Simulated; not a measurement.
Space group Im-3m (No. 229). a = 6.039 Å, b = 6.039 Å, c = 6.039 Å, α = 90.00°, β = 90.00°, γ = 90.00°
| atom | site | symmetry | x | y | z |
| --- | --- | --- | --- | --- | --- |
| Ga | 2a | m-3m | 0.0000 | 0.0000 | 0.0000 |
| Sb | 6b | 4/mm.m | 0.5000 | 0.0000 | 0.0000 |

Equation of state of this GaSb3 structure (not necessarily the ground state), with shape and atoms relaxed at each volume where symmetry leaves them free. It has no gap at any of these volumes. Level of theory: DFT PBE, scalar-relativistic, plane waves, PAW.

Settings: cutoff 420 eV, Γ-centred mesh 8×8×8 on the computed 4-atom cell, Gaussian smearing of 0.10 eV; no spin polarisation.

```tsv
V (Å³/atom)	E − E(largest V) (meV/atom)	P (GPa)
24.228	45.42	9.19
25.054	5.92	6.24
25.880	-19.63	3.78
26.706	-33.48	1.71
27.532	-37.60	0.00
28.358	-33.68	-1.44
29.184	-23.01	-2.65
30.285	0.00	-3.99
```

Q: Fit a third-order Birch–Murnaghan equation, E = E0 + (9V0B0/16)·[(x − 1)³B0' + (x − 1)²(6 − 4x)] with x = (V0/V)^(2/3), to E(V).

A: V0 = 27.52 Å³/atom, B0 = 52 GPa, B0' = 5.0.

Spin-orbit coupling is left out, which matters for the bands of heavy elements.

The cell was found from a structure generator's guess, not taken from experiment.

Timing: of two of the runs behind this (PBE cell relaxation; inputs of 4 atoms), the shorter took 26 s of wall time and the longer 74 s, on one thread of Arm Neoverse V2. Launch command: `dft run input.yaml --threads 1 --pin off --max-ram 2560MiB --backend cpu --events-out ev --progress --plain --runs-dir out`. The hosts were shared, and the program was a development build.
